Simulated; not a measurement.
Here is a calculation.

The input input.yaml:

```yaml
crystal:
  lattice:
    - [3.10979757, 0.0, 0.0]
    - [0.0, 3.10979757, 0.0]
    - [0.0, 0.0, 3.10979757]
  atoms:
    - { symbol: Co, position: [0.0, 0.0, 0.0], spin: 2.0 }
    - { symbol: S, position: [0.5, 0.5, 0.5] }
kpoints:
  mp_grid: { grid: [6, 6, 6] }
scf:
  occupations: { method: gaussian, width: 0.05 }
hamiltonian:
  xc: lda
  pseudopotentials: { kind: all_electron, lapw: { basis_error: 0.001 } }
  hubbard:
    sites: [{ species: Co, l: d, u_eff: 5 }]
    double_counting: fll
    projectors: ortho-atomic
magnetization:
  spin_polarized: true
output:
  forces: true
  stress: true
  eigenvalues: true
  hubbard: {}
```

Potentials or basis: all-electron LAPW, scalar-relativistic.

Run with:

```bash
$ dft run input.yaml --threads 2 --pin off --max-ram 6144MiB --backend cpu --events-out ev --progress --plain --runs-dir out
```

Task: Estimate the pressure.

Result: -9.8 GPa.

Task: Estimate the site moments.

Result: Co +2.17; S +0.02 μB.

Task: Predict the absolute moment.

Result: 2.24 μB per cell.

Task: Estimate the net moment.

Result: 2.20 μB per cell.

Stress tensor (GPa, compression positive):
```
-9.79 -0.16 -0.16
-0.16 -9.79 -0.16
-0.16 -0.16 -9.79
```

Caveat: the magnetic state may not be the lowest; a cell with one magnetic atom can't hold antiferromagnetic order, which such compounds often take. The state reached can hang on the start; a lower one may exist.

Cost: the LDA+U single point behind this (2 atoms in its input) took 4 min on 2 threads of Arm Neoverse V1, with a peak memory of 0.62 GiB. The host was shared, and the program was a development build.
